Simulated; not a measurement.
**The blue phosphorene monolayer under a gate**

Aim: charge, voltage and capacitance of the blue phosphorene monolayer in a field-effect set-up.

Main program and level: unnamed code; plane-wave DFT, PBE-D3(BJ), built-in PAW, in the first sound run; inputs show where later runs differ.

**1. The starting structure**

The cell holds 2 atoms: 2 P. Cell: a = 3.280 Å, b = 3.280 Å, c = 33.440 Å, α = 90.0°, β = 90.0°, γ = 120.0°. Vacuum lies along c.

**2. Relaxation**

The starting cell is a guess, so the in-plane lattice and the atoms are relaxed first, with the slab cut off from its images along the normal.

input.yaml reads:

```yaml
crystal:
  lattice:
    - [3.28, 0.0, 0.0]
    - [-1.64, 2.8405633244, 0.0]
    - [0.0, 0.0, 33.4399999991]
  atoms:
    - { symbol: P, position: [0.6666666667, 0.3333333333, 0.4814593302] }
    - { symbol: P, position: [0.3333333333, 0.6666666667, 0.5185406698] }
  periodic: [true, true, false]
kpoints:
  mp_grid: { grid: [12, 12, 1] }
hamiltonian:
  xc: pbe
  dispersion: d3bj
scf:
  occupations: { method: fermi_dirac, width: 0.05 }
  convergence: { dr2_threshold: 1.0e-09 }
relax:
  f_tol: 0.004
  max_steps: 90
  cell: {}
output:
  write_potential: true
  write_density: true
  volumetric_format: npy
```

The run is started by

```bash
$ dft run input.yaml --threads 4 --pin off --max-ram 6144MiB --backend cpu --events-out ev --progress --plain --runs-dir out
```

Numbers of over 12 decimals in the logs are rounded to 6 here.

What it wrote:

```text
Warning: relax.cell: scf.convergence.dr2_threshold = 1e-9 eV is looser than the 1.58305999271e-10 eV advised for a relaxation that steers and ends on the stress (1e-10 eV for each atom of the cell: 2, times the square of relax.cell.stress_2d_tol = 0.05 N/m over 11.2 Å (the atoms' height at the walk's start and 5 Å past either face), 4.448e-2 GPa, over a crystal's default 0.05). What an SCF threshold leaves in a stress goes as its square root, and in the free energy as the threshold itself, and one threshold admits the most on a small cell: [figures from the program's tests cut] Set scf.convergence.dr2_threshold to 1.58305999271e-10 eV or tighter. [rest of the remark cut]
Engine: dft, aarch64-unknown-linux-gnu
Pseudopotentials: kind: paw
Pseudopotential: P, paw, valence charge 5, recommended cutoff 420 eV (normal), P.paw
Functional definition: PBE
  parameter kappa = 0.804
  parameter beta = 0.066725
  exchange = pbe_x(kappa = kappa, mu = beta*pi^2/3)
  correlation = pbe_c(beta = beta)
Crystal: 2 atoms, lattice volume = 311.562 Å³
Basis set: ecut = 420 eV, 6231 PW (Γ), exchange–correlation on 48×48×450 points (8 copies of the dense FFT grid, shifted against one another)
Bands: 9, of which v1, the nominal top of the filled ones, is band 5 counted from 1 (4 counted from 0)
Symmetry: 12 space group operations
Space group: P-3m1 (ITA 164), of the structure as read, at distance tolerance 6.8e-5 Å
k-points: 19 of 144
Non-local potential: P, projectors of the file, l = 0: 2, l = 1: 2, l = 2: 2
PAW form: soft (Blöchl's): semilocal exchange-correlation on the pseudo side does not see the compensation charge
PAW one-centre angular grid: P, 110 points (default); XC on 64 Gauss nodes
Initial density: superposition of atomic densities (neutral atoms: chi_scale 0, normalization atom), corrected by the library's trained network
Initial wavefunctions: pseudopotential atomic-orbital guess
Functional: x = pbe(κ = 0.804, μ = 0.219515), c = pbe(β = 0.066725)
SCF iter   1: F=—  HF=-1511.745278 eV  |F-HF|=—  |Δ(HF+E_count)|=         —  Δρ=1.12e-3  dr2=4.33e-3  ethr=1.77e-3  ⟨swp⟩=12.6  Hψ=2429  notcnv=0
preconditioner: auto → none  [insulator: Δε(μ)=1.877 eV  Ē_g=10.017 eV  σ=0.050 eV  W_gap=1.00  n_scr=16 (ndim 8)  ℏωp=6.7 eV  f_vac=0.817  D(μ)=0.00/eV (n_scr^D=0)  ε∞_Penn≈1.4]
SCF iter   2: F=—  HF=-1511.744160 eV  |F-HF|=—  |Δ(HF+E_count)|=   1.12e-3  Δρ=4.20e-4  dr2=4.44e-4  ethr=4.33e-5  ⟨swp⟩=3.6  Hψ=559  notcnv=0
SCF iter   3: F=—  HF=-1511.744158 eV  |F-HF|=—  |Δ(HF+E_count)|=   2.72e-6  Δρ=8.81e-5  dr2=1.10e-5  ethr=4.44e-6  ⟨swp⟩=2.8  Hψ=350  notcnv=0
SCF iter   4: F=—  HF=-1511.744176 eV  |F-HF|=—  |Δ(HF+E_count)|=   1.81e-5  Δρ=1.57e-5  dr2=3.24e-7  ethr=1.10e-7  ⟨swp⟩=2.8  Hψ=328  notcnv=0
SCF iter   5: F=—  HF=-1511.744150 eV  |F-HF|=—  |Δ(HF+E_count)|=   2.55e-5  Δρ=1.83e-6  dr2=5.40e-9  ethr=3.24e-9  ⟨swp⟩=3.6  Hψ=353  notcnv=0
SCF iter   6: F=-1511.744150 eV  HF=-1511.744150 eV  |F-HF|=5.01e-10  |Δ(HF+E_count)|=   9.05e-9  Δρ=1.33e-7  dr2=3.08e-11  ethr=1.00e-11  ⟨swp⟩=12.3  Hψ=1255  notcnv=0
SCF 1 converged in 6 iterations: F = -1511.744150 eV  dr2 = 3.08e-11
  greatest PAW one-centre occupation: 0.818 electrons in one spin orbital (limit 2), on the P atom at site 1 (counted from 0), in its partial waves of l = 0
relax step   1: F+E_penalty+E_count = -1511.74415038 eV  Δ(F+E_penalty+E_count) = +0.000e0 eV  max|allowed force component| = 2.329e-3 eV/Å  Δτ_max = 0.0000 Å  P = -0.707 N/m  Ω = 311.562 Å³  fix = [c, alpha, beta]  reactions: c +0.000 N/m  (6 SCF iters, accepted)
Crystal: 2 atoms, lattice volume = 307.785 Å³
Basis set: ecut = 420 eV, 6147 PW (Γ), exchange–correlation on 48×48×450 points (8 copies of the dense FFT grid, shifted against one another)
Initial density: handed on by an earlier stage of this run
Initial wavefunctions: those handed on with the density
iter 1 solved again at ethr=1.17e-5 eV; its pass at ethr=3.10e-3 eV (dr2=1.17e-3 eV) is discarded
SCF iter   1: F=—  HF=-1511.747169 eV  |F-HF|=—  |Δ(HF+E_count)|=         —  Δρ=3.84e-4  dr2=1.07e-3  ethr=1.17e-5  ⟨swp⟩=3.5  Hψ=2044  notcnv=0
preconditioner: auto → none  [insulator: Δε(μ)=1.973 eV  Ē_g=10.048 eV  σ=0.050 eV  W_gap=1.00  n_scr=16 (ndim 8)  ℏωp=6.7 eV  f_vac=0.814  D(μ)=0.00/eV (n_scr^D=0)  ε∞_Penn≈1.4]
SCF iter   2: F=—  HF=-1511.746747 eV  |F-HF|=—  |Δ(HF+E_count)|=   4.22e-4  Δρ=1.04e-4  dr2=2.13e-5  ethr=1.07e-5  ⟨swp⟩=2.0  Hψ=241  notcnv=0
SCF iter   3: F=—  HF=-1511.746743 eV  |F-HF|=—  |Δ(HF+E_count)|=   4.44e-6  Δρ=4.67e-5  dr2=3.75e-6  ethr=2.13e-7  ⟨swp⟩=3.0  Hψ=321  notcnv=0
SCF iter   4: F=—  HF=-1511.746743 eV  |F-HF|=—  |Δ(HF+E_count)|=   7.53e-7  Δρ=6.03e-6  dr2=1.03e-7  ethr=3.75e-8  ⟨swp⟩=2.8  Hψ=294  notcnv=0
SCF iter   5: F=—  HF=-1511.746717 eV  |F-HF|=—  |Δ(HF+E_count)|=   2.67e-5  Δρ=9.67e-7  dr2=5.47e-9  ethr=1.03e-9  ⟨swp⟩=3.5  Hψ=351  notcnv=0
SCF iter   6: F=-1511.746717 eV  HF=-1511.746717 eV  |F-HF|=4.21e-11  |Δ(HF+E_count)|=   1.93e-9  Δρ=1.80e-7  dr2=1.06e-10  ethr=1.00e-11  ⟨swp⟩=11.5  Hψ=1179  notcnv=0
SCF 2 converged in 6 iterations: F = -1511.746717 eV  dr2 = 1.06e-10
relax step   2: F+E_penalty+E_count = -1511.74671675 eV  Δ(F+E_penalty+E_count) = -2.566e-3 eV  max|allowed force component| = 1.456e-1 eV/Å  Δτ_max = 0.0065 Å  P = -0.272 N/m  Ω = 307.785 Å³  energy of the carried Pulay correction = +6.231e-5 eV  fix = [c, alpha, beta]  reactions: c -0.000 N/m  (6 SCF iters, accepted)
Crystal: 2 atoms, lattice volume = 304.147 Å³
Basis set: ecut = 420 eV, 6039 PW (Γ), exchange–correlation on 48×48×450 points (8 copies of the dense FFT grid, shifted against one another)
iter 1 solved again at ethr=7.34e-6 eV; its pass at ethr=3.10e-3 eV (dr2=7.34e-4 eV) is discarded
SCF iter   1: F=—  HF=-1511.744868 eV  |F-HF|=—  |Δ(HF+E_count)|=         —  Δρ=5.07e-4  dr2=7.46e-4  ethr=7.34e-6  ⟨swp⟩=4.2  Hψ=2162  notcnv=0
preconditioner: auto → none  [insulator: Δε(μ)=1.958 eV  Ē_g=10.161 eV  σ=0.050 eV  W_gap=1.00  n_scr=16 (ndim 8)  ℏωp=6.7 eV  f_vac=0.814  D(μ)=0.00/eV (n_scr^D=0)  ε∞_Penn≈1.4]
SCF iter   2: F=—  HF=-1511.744669 eV  |F-HF|=—  |Δ(HF+E_count)|=   1.99e-4  Δρ=2.05e-4  dr2=1.00e-4  ethr=7.34e-6  ⟨swp⟩=2.0  Hψ=250  notcnv=0
SCF iter   3: F=—  HF=-1511.744654 eV  |F-HF|=—  |Δ(HF+E_count)|=   1.53e-5  Δρ=2.79e-5  dr2=1.24e-6  ethr=1.00e-6  ⟨swp⟩=2.6  Hψ=292  notcnv=0
SCF iter   4: F=—  HF=-1511.744630 eV  |F-HF|=—  |Δ(HF+E_count)|=   2.40e-5  Δρ=4.28e-6  dr2=9.00e-8  ethr=1.24e-8  ⟨swp⟩=3.3  Hψ=345  notcnv=0
SCF iter   5: F=—  HF=-1511.744630 eV  |F-HF|=—  |Δ(HF+E_count)|=   1.72e-8  Δρ=1.21e-6  dr2=3.05e-9  ethr=9.00e-10  ⟨swp⟩=2.9  Hψ=299  notcnv=0
SCF iter   6: F=-1511.744630 eV  HF=-1511.744630 eV  |F-HF|=9.19e-11  |Δ(HF+E_count)|=  6.81e-10  Δρ=2.29e-7  dr2=7.65e-11  ethr=1.00e-11  ⟨swp⟩=11.7  Hψ=1187  notcnv=0
SCF 3 converged in 6 iterations: F = -1511.744630 eV  dr2 = 7.65e-11
relax step   3: F+E_penalty+E_count = -1511.74462957 eV  Δ(F+E_penalty+E_count) = +2.087e-3 eV  max|allowed force component| = 2.754e-1 eV/Å  Δτ_max = 0.0104 Å  P = +0.533 N/m  Ω = 304.147 Å³  energy of the carried Pulay correction = +1.230e-4 eV  fix = [c, alpha, beta]  (6 SCF iters, rejected (line search))
[...]
relax step   4: F+E_penalty+E_count = -1511.74759803 eV  Δ(F+E_penalty+E_count) = -8.813e-4 eV  max|allowed force component| = 2.732e-3 eV/Å  Δτ_max = 0.0036 Å  P = -0.008 N/m  Ω = 306.563 Å³  energy of the carried Pulay correction = +8.263e-5 eV  fix = [c, alpha, beta]  reactions: c -0.000 N/m  (6 SCF iters, accepted)
Initial wavefunctions: pseudopotential atomic-orbital guess (no wavefunctions were taken with the density)
iter 1 solved again at ethr=2.84e-6 eV; its pass at ethr=3.10e-3 eV (dr2=2.84e-4 eV) is discarded
SCF iter   1: F=—  HF=-1511.747553 eV  |F-HF|=—  |Δ(HF+E_count)|=         —  Δρ=4.21e-6  dr2=5.65e-9  ethr=2.84e-6  ⟨swp⟩=4.6  Hψ=3106  notcnv=0
eigensolver tolerance schedule: the retry pair's looser diagonalisation over-reported the residual by 50344.46 of it (diagonalisation noise at an unbounded share of the residual, at the tolerance the schedule requests for it); recorded, not acted on — ethr = c·dr2/N_el stays at c = 1.0e-1
preconditioner: auto → none  [insulator: Δε(μ)=1.980 eV  Ē_g=10.079 eV  σ=0.050 eV  W_gap=1.00  n_scr=16 (ndim 8)  ℏωp=6.7 eV  f_vac=0.814  D(μ)=0.00/eV (n_scr^D=0)  ε∞_Penn≈1.4]
SCF iter   2: F=—  HF=-1511.747527 eV  |F-HF|=—  |Δ(HF+E_count)|=   2.55e-5  Δρ=2.21e-6  dr2=1.74e-9  ethr=5.65e-11  ⟨swp⟩=6.1  Hψ=608  notcnv=0
SCF iter   3: F=-1511.747527 eV  HF=-1511.747527 eV  |F-HF|=2.39e-9  |Δ(HF+E_count)|=   1.15e-8  Δρ=9.16e-7  dr2=2.84e-10  ethr=1.00e-11  ⟨swp⟩=16.1  Hψ=1628  notcnv=0
SCF 5 converged in 3 iterations: F = -1511.747527 eV  dr2 = 2.84e-10
relax step   5: F+E_penalty+E_count = -1511.74752747 eV  Δ(F+E_penalty+E_count) = +7.056e-5 eV  max|allowed force component| = 2.686e-3 eV/Å  Δτ_max = 0.0000 Å  P = -0.011 N/m  Ω = 306.563 Å³  fix = [c, alpha, beta]  reactions: c -0.000 N/m  stress off target by 1.06e-2 N/m on what of the cell is left free  SCF on the basis re-selected at this cell (its energy is not comparable with the rows above)  (3 SCF iters)
basis re-selected at this cell: Δ(F+E_penalty+E_count) = +7.056e-5 eV, ΔP = -0.002 N/m vs the last step (what re-selecting the basis moved, of the pressure what is left beyond the Pulay correction that the steps carried, after the strain that the cell walked since its last selection, with what the two solves' SCF thresholds leave and, on support functions, any second-order correction that the steps lacked; it is no m [...]
WARN: The output density's exchange-correlation potential varies sharply where the density is thin. Do not read a vacuum level from v_tot or v_xc, or from such a field of the output density. On a cell that repeats whose density bears no net charge and no dipole along the vacuum's axis use v_es (v_loc + v_h of the components); under efield.dipole_correction with no amplitude use v_es + v_field, which holds any externa [...]
SCF converged after 3 iterations
Free energy (F): -1511.747527 eV
Harris-Foulkes:  -1511.747527 eV  (|F-HF|=2.39e-9)
Internal energy: -1511.747527 eV  (E = F + TS)
E sigma→0 (E₀):  -1511.747527 eV
Fermi energy:    -5.183369 eV
--- Per-component energies (eV) ---
  E_band       = -113.859628
  E_kinetic    = 139.160972
  E_local      = -7396.744453  (includes V_loc(G=0)·N_el)
  E_nonlocal   = 68.018352
  E_hartree    = 3605.505519
  E_xc         = -122.036770
  E_vxc        = -120.221589  (∫ρ·V_xc dr)
  E_paw        = -1138.685960  (= ΣΔE_a)
  E_vpaw       = -15.083920  (= ΣTr[D̂ρ^β])
  E_aug_tail   = 0.000007  (compensation charges beyond the density's cutoff)
  E_ewald      = 3333.462341
  E_disp       = -0.427535  (pairwise vdW)
  E_smearing   = -0.000000  (= −TS)
  E_closure    = -0.000000  (closes the sum)
  Σ components = -1511.747527   (vs F -1511.747527, Δ=0.00e0)
--- Forces (eV/Å), atoms counted from 1 ---
  atom   1  P      0.00000000     0.00000000     0.00268616
  atom   2  P      0.00000000    -0.00000000    -0.00268616
  max |Σ_I F_I| component: 0.00e0 eV/Å
--- 2D stress c σ (N/m, compression-positive) ---
       -0.010635       0.000000       0.000000
        0.000000      -0.010635       0.000000
        0.000000       0.000000      -0.000000
  P = ½ c Tr σ = -0.0106 N/m
--- Band table (eV; the first three rows and the last of 19) ---
  k-point 0: bands = ["-20.3977", "-12.6358", "-6.6414", "-6.1979", "-6.1979", "-2.1705", "-2.1688", "-2.1688", "-0.8365"]
  k-point 1: bands = ["-20.2838", "-12.5559", "-7.0988", "-6.5722", "-6.4548", "-2.4777", "-1.8430 (-1.8430°)", "-1.3274", "-0.6835"]
  k-point 2: bands = ["-19.9440", "-12.3581", "-8.7293", "-7.0066", "-6.3939", "-3.1673", "-1.1942 (-1.1942°)", "-0.4605", "-0.2418"]
  k-point 18: bands = ["-15.8188", "-15.8188", "-11.5770", "-7.9030", "-7.9030", "-4.0386", "-0.6151", "-0.6151", "2.1625"]
  ° read free of the cell's end (the report's vacuum.weakly_bound_levels)
--- Relaxed structure (4 steps of the walk, 3 accepted, 1 SCFs on fresh bases) ---
  F+E_penalty+E_count = -1511.74752747 eV   max|allowed force component| = 2.686e-3 eV/Å   (the final SCF, on the basis selected at the relaxed cell)
  cell:  # Å, volume = 306.5628 Å³
    - [3.253578, 0, 0]
    - [-1.626789, 2.817681, 0]
    - [0, 0, 33.4399999991]
  atoms:
    - { symbol: P, position: [0.666667, 0.333333, 0.481372] }
    - { symbol: P, position: [0.333333, 0.666667, 0.518628] }
```

The job ended after 4.6 s (4 threads of Arm Neoverse V1, shared host; peak memory 0.54 GiB).

Step by step:

| step | energy less that of the first step (eV) | largest force component (eV/Å) | volume (Å³) |
| --- | --- | --- | --- |
| 1 | 0.0000 | 0.0023 | 311.56 |
| 2 | -0.0026 | 0.1456 | 307.78 |
| 3 | -0.0005 | 0.2754 | 304.15 |
| 4 | -0.0034 | 0.0027 | 306.56 |
| 5* | -0.0034 | 0.0027 | 306.56 |

Relaxation steps marked * repeat the geometry before them on a plane-wave basis chosen anew for their cell, so energy and pressure can jump there. Relaxation step 3 was tried and not accepted.

The run keeps the 12 symmetry operations that it works with, so distortions that break them were not tested.

| cell as run | before | after | change |
| --- | --- | --- | --- |
| a (Å) | 3.280 | 3.254 | -0.8 % |
| b (Å) | 3.280 | 3.254 | -0.8 % |

The relaxed structure:

```cif
data_structure
_symmetry_space_group_name_H-M 'P 1'
_symmetry_Int_Tables_number 1
_cell_length_a 3.2536
_cell_length_b 3.2536
_cell_length_c 33.4400
_cell_angle_alpha 90.000
_cell_angle_beta 90.000
_cell_angle_gamma 120.000
_cell_volume 306.56
loop_
_atom_site_label
_atom_site_type_symbol
_atom_site_fract_x
_atom_site_fract_y
_atom_site_fract_z
_atom_site_occupancy
P1 P 0.66667 0.33333 0.48137 1
P2 P 0.33333 0.66667 0.51863 1
```

This step gave:

| Quantity | Value |
| --- | --- |
| gap on the k-mesh | 1.980 eV |

The lattice constant a goes from 3.280 to 3.254 Å.

(Continued in part 2 of 3.)

[Logs are printed without paths, hosts, clocks, repeated set-up lines and the standing remarks that a program may print on its own settings, such as how far it seeks lower states.]

[Hosts, paths, dates, database ids (printed as entryN), source tags and the programs' standing remarks are cut or masked in the printed files.]

[Maps of the electrostatic potential energy from the program leave out the sawtooth potential of an applied field or a dipole correction, so their vacuum need not be flat; planar profiles and work functions include it.]
